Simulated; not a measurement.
**HfC (CsCl type): a single-point run**

The task is a single-point run on HfC (CsCl type). The structure is shown as the input types it.

Computed with an electronic-structure code (DFT PBE, scalar-relativistic, plane waves, PAW, unless a step's input says otherwise).

### 1 Starting point

Symmetry: Pm-3m, No. 221, cubic system. Conventional cell: a = 2.901 Å, b = 2.901 Å, c = 2.901 Å, α = 90.00°, β = 90.00°, γ = 90.00°. Hf (site symmetry m-3m) has 8 C at 2.51 Å as nearest neighbours. C (site symmetry m-3m) has 8 Hf at 2.51 Å as nearest neighbours.

Coordinates:

```
Hf C
1.0
     2.90089    0.00000    0.00000
     0.00000    2.90089    0.00000
     0.00000    0.00000    2.90089
Hf C
1 1
Direct
  0.00000 0.00000 0.00000
  0.50000 0.50000 0.50000
```

### 2 The calculation

Input file input.yaml:

```yaml
crystal:
  lattice:
    - [2.90088893, 0.0, 0.0]
    - [0.0, 2.90088893, 0.0]
    - [0.0, 0.0, 2.90088893]
  atoms:
    - { symbol: Hf, position: [0.0, 0.0, 0.0] }
    - { symbol: C, position: [0.5, 0.5, 0.5] }
basis:
  ecutwfc: 420
  ecutrho_ratio: 4
kpoints:
  mp_grid: { grid: [12, 12, 12] }
hamiltonian:
  xc: pbe
scf:
  occupations: { method: methfessel_paxton, width: 2.0 }
  max_iter: 50
output:
  forces: true
  stress: true
```

Started as:

```sh
$ dft run input.yaml --threads 2 --pin off --max-ram 2662MiB --backend cpu --events-out ev --progress --plain --runs-dir out
```

**Question.** How will this run end, and is anything wrong with its input?

The program finished normally. That alone doesn't make the input a sound one.

The suspect setting: scf.occupations.method is methfessel_paxton; scf.occupations.width is 2.0. A smearing this wide moves electrons out of filled levels into empty ones.

To check: set scf.occupations.method to gaussian and scf.occupations.width to 0.05.

Cost: of two timed runs behind this (inputs of 2 atoms), the shorter needed 1.6 s of wall time and the longer 1.7 s, on 2 threads of Arm Neoverse V1. Of these: PBE single point, 1.7 s. The hosts were shared with other jobs. The program was a development build.
